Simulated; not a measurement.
Here is an unrelaxed guess for HfS2.

Only a and b repeat, and vacuum parts the sheet from its images along c.

```yaml
crystal:
  periodic: [true, true, false]
  lattice:
    - [3.81413, 0.00000, 0.00000]
    - [-1.90706, 3.30313, 0.00000]
    - [0.00000, 0.00000, 18.00000]
  atoms:
    - { symbol: Hf, position: [0.00000, 0.00000, 0.50000] }
    - { symbol: S, position: [0.33333, 0.66667, 0.58569] }
    - { symbol: S, position: [0.66667, 0.33333, 0.41431] }
```

Theory: DFT PBE, scalar-relativistic, plane waves, PAW. Plane waves to 420 eV, a k mesh through Γ of 6×6×1 on the computed 3-atom cell and Gaussian smearing (0.10 eV); no spin polarisation.

Energies over the elements count from the elements' standard structures at the same level, with no fitted energy shifts.

**Question.** How far from equilibrium is it?

**Answer.** The largest force is 1.60 eV/Å, and the energy is −1.44 eV/atom against the elements. The shortest distance is 2.69 Å.

**Question.** How much does it gain on relaxing, and where does it end?

**Answer.** Relaxing gains about 0.14 eV/atom in 10 ionic steps and ends at −1.575 eV/atom on the finer mesh. The symmetry stays p-3m1 (No. 72). The area per atom shrinks by 8.3 %, from 4.2 to 3.8 Å². The shortest distance goes from 2.69 Å (Hf–S) to 2.56 Å (Hf–S). In-plane cell: a = 3.652 Å, b = 3.652 Å, γ = 120.0°, thickness 2.89 Å between the outermost nuclei. Hf at height 1.45 Å has 6 S at 2.56 Å; S at height 2.89 Å has 3 Hf at 2.56 Å.

The last run used a 12×12×1 mesh for its 3-atom cell and Gaussian smearing of 0.02 eV. Spin–orbit coupling, which can matter for Hf, is left out. The reference form of S is held partly by dispersion forces, which this level lacks. The relaxation can't lower the symmetry of the start. A later test with randomly moved atoms came back to the same energy, though modes that don't fit the test's cell weren't probed.

Wall times with 3 atoms in the input, where recorded: PBE single point, 4 s; PBE cell relaxation (2 runs), 24 to 35 s each. They ran on one thread of Arm Neoverse V2. Launch command: `dft run input.yaml --threads 1 --pin off --max-ram 2560MiB --backend cpu --events-out ev --progress --plain --runs-dir out`. This isn't a like-for-like benchmark. The hosts were shared with other jobs. The program was a development build.
